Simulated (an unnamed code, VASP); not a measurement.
## TaS2: VASP beside the unnamed code

```
Ta S
1.0
     3.31208    0.00000    0.00000
    -1.65604    2.86834    0.00000
     0.00000    0.00000   32.00000
Ta S
1 2
Direct
  0.00000 0.00000 0.50000
  0.33333 0.66667 0.54895
  0.33333 0.66667 0.45105
```

The cell was built by a generator and needn't be a form met in nature.

Alike in both runs: functional PBE; dispersion D3(BJ); k mesh 15 × 15 × 1; occupations gaussian, width 0.1 eV; no spin polarisation.

The unnamed code relaxed the structure, and its values are those at the end. VASP's run is a single point on that final structure, the one shown.

```csv
,VASP,unnamed code
version,VASP 6.6.1,unnamed code
potentials or method,"VASP PAW PBE potentials, release 64 (Ta_pv, S)","scalar-relativistic, plane waves, PAW"
plane-wave cutoff (eV),520,420
valence electrons in the cell,23,25
```

The unnamed code gave:

| Property | Result |
| --- | --- |
| gap on the k mesh at the Fermi level (eV) | none |
| work function, face that differs most (eV) | 5.91 |

Problem. Which values does VASP return?

Solution. gap on the k mesh at the Fermi level (eV): none; work function, face that differs most (eV): 5.88.

A gap of «none» marks a metal or a gap that the smearing closes. The functional is the same, so the differences come from potentials, cutoffs and numerics. The two sets of potentials don't hold the same shells in valence.

The runs have no spin-orbit coupling, so splittings on Ta are missing.
